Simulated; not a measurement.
Relaxed sheet of SiO$_{2}$ (a trial structure of the 1H type):

```yaml
crystal:
  lattice:
    - [2.61499, 0.00000, 0.00000]
    - [-1.30749, 2.26464, 0.00000]
    - [0.00000, 0.00000, 32.00000]
  periodic: [true, true, false]
  atoms:
    - { symbol: Si, position: [0.00000, 0.00000, 0.50000] }
    - { symbol: O, position: [0.33333, 0.66667, 0.53395] }
    - { symbol: O, position: [0.33333, 0.66667, 0.46605] }
```

Level of theory: DFT PBE+D3(BJ), scalar-relativistic, plane waves, PAW. Plane waves to 420 eV, a k mesh through Γ of 12×12×1 on the computed 3-atom cell and Gaussian smearing (0.02 eV); no spin polarisation. No periodic images along c.

Atoms relax at each strain; stress is positive in compression. Unstrained: gap 3.41 eV, thickness 2.173 Å.

Task: Which strain in the plane gives ΔE (meV/cell) = 214.1, σxx (N/m) = 15.86, σyy (N/m) = 15.86?

Result: Biaxial strain of -4 %. Stress that grows in proportion gives ΔE = ½σεA, with A = 5.92 Å² unstrained and both stresses added, so ε is about -3.7 %; positive stress means squeezing. The gap is then 4.21 eV.

Wall time of the runs with 3 atoms in the input, where recorded: PBE+D3(BJ) relaxation (5 runs), 11 to 16 s each on one thread of AMD EPYC 7R43 (Zen 3); PBE+D3(BJ) cell relaxation, 29 s on one thread of Arm Neoverse N1. The times give a sense of scale, and aren't a controlled comparison. The hosts were shared, and the program was a development build.
